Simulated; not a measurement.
## ZrS: single run

The input file (plane waves):

```yaml
crystal:
  lattice:
    - [1.93462, 3.350854, 0.0]
    - [-1.93462, 3.350854, 0.0]
    - [0.0, 0.0, 6.344012]
  atoms:
    - { symbol: Zr, position: [0.33333, 0.33334, 0.0] }
    - { symbol: Zr, position: [0.66666, 0.66667, 0.5] }
    - { symbol: S, position: [0.33333, 0.33334, 0.375] }
    - { symbol: S, position: [0.66666, 0.66667, 0.875] }
  symmetry: { tolerance: 0.0003 }
kpoints:
  mp_grid: { grid: [5, 5, 3], shift: [0, 0, 0] }
magnetization:
  spin_polarized: many
scf:
  occupations: { method: fermi_dirac }
  max_iter: 50
hamiltonian:
  pseudopotentials: { kind: paw }
  xc: pbe
basis:
  ecutwfc: 420
output:
  forces: true
  stress: true
  eigenvalues: true
```

Launch command:

```bash
dft run input.yaml --threads 1 --pin off --max-ram 2560MiB --backend cpu --events-out ev --progress --plain --runs-dir out
```

Origin of the cell: a known structure type with other elements, at an estimated volume, so it need not be a known compound.

Output:

```
Error: YAML parse error: error: line 15 column 19: invalid boolean (strict mode expects true/false)
  --> <input>:15:19
   |
13 |   mp_grid: { grid: [5, 5, 3], shift: [0, 0, 0] }
14 | magnetization:
15 |   spin_polarized: many
   |                   ^ invalid boolean (strict mode expects true/false)
16 | scf:
17 |   occupations: { method: fermi_dirac }
   |
```

Question: What is wrong with this input?

Answer: It holds a value of the wrong type: `magnetization.spin_polarized` typed as many. The program refused the input.

The run behind this (4 atoms in its input) lasted 0.04 s of wall time on one thread (processor not recorded). The program was a development build.
